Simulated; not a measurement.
Relaxed sheet of TiCl$_{2}$ (a trial structure of the 1H type), cell area A = 9.085 Å²:

```xyz
3
Lattice="3.2388 0.0000 0.0000 -1.6194 2.8049 0.0000 0.0000 0.0000 32.0000" Properties=species:S:1:pos:R:3 pbc="T T F"
Ti    0.0000    0.0000   16.0000
Cl    0.0000    1.8699   17.5859
Cl    0.0000    1.8699   14.4141
```

Computed with an electronic-structure code, DFT PBE+D3(BJ), scalar-relativistic, plane waves, PAW. Settings: cutoff 420 eV, Γ-centred mesh 12×12×1 on the computed 3-atom cell, Gaussian smearing of 0.02 eV; no spin polarisation. The sheet is isolated along c (Coulomb cut-off).

Under biaxial strain, atoms relaxed, stress positive in compression; ΔE is the free energy at this smearing, of which the stress is the derivative:

```
strain (%)  σxx (N/m)  σyy (N/m)  ΔE (meV/cell) thickness (Å)
        -2      2.342      2.342          25.35          3.211
        +2     -1.958     -1.958          23.24          3.136
```

Problem. Which in-plane elastic constants follow from the stresses?

Solution. With εxx = εyy = ε the tension along x is (C11 + C12)ε. The central difference gives C11 + C12 = (2.342 − (-1.958))/0.04 = 107.5 N/m and C22 + C12 = 107.5 N/m. The layer modulus for a change of area, (C11 + C22 + 2C12)/4, is 53.8 N/m.

Problem. Do the energies agree?

Solution. The second difference [ΔE(−ε) + ΔE(+ε)]/(A·ε²) = (25.35 + 23.24) meV/(9.085 Å² × 0.0004) × 16.02 N/m per eV/Å² = 214.2 N/m should equal C11 + C22 + 2C12 = 215.0 N/m; they differ by 0.4 %, so the two routes agree. The stress in compression and in tension differ in size because of the third-order constants.

Problem. The unstrained thickness between the outer atoms is 3.172 Å. How does it respond?

Solution. d ln t/dε = (3.136 − 3.211)/(3.172 × 0.04) = -0.59: the sheet thins as it is stretched, as its bonds turn towards the plane.

The sheet resists equal biaxial strain with C11 + C12 = 107.5 N/m, and stiffens on compression and softens on stretching. This is the usual anharmonicity of bonded solids: short-range repulsion rises steeply as the ions approach, while the restoring force weakens as they separate. The layer is compliant beside the sulfides of the same prismatic structure, such as MoS$_{2}$, probably because singly charged chloride binds the metal less strongly and less covalently than sulfide does.

The thickness response of -0.59 shows that bond rotation is only part of the mechanism. With Ti–Cl bonds of fixed length, the geometry would require a markedly stronger thinning, so the bonds must also lengthen under tension. The strain is thus shared between bond stretching and the softer opening of the bond angles, which lets the chlorine planes move towards the metal. Since equal biaxial strain leaves C11 and C12 unseparated, neither the in-plane Young's modulus and Poisson ratio nor stability against shear follows from these data.

Wall times with 3 atoms in the input, where recorded: PBE+D3(BJ) relaxation (5 runs), 15 to 23 s each on 2 threads of Arm Neoverse V2; PBE+D3(BJ) cell relaxation, 29 s on 2 threads of Intel Xeon 6975P-C (Granite Rapids). Launch command: `dft run input.yaml --threads 2 --pin off --max-ram 5120MiB --backend cpu --events-out ev --progress --plain --runs-dir out`. The times give a sense of scale, and aren't a controlled comparison. The hosts were shared, and the program was a development build.
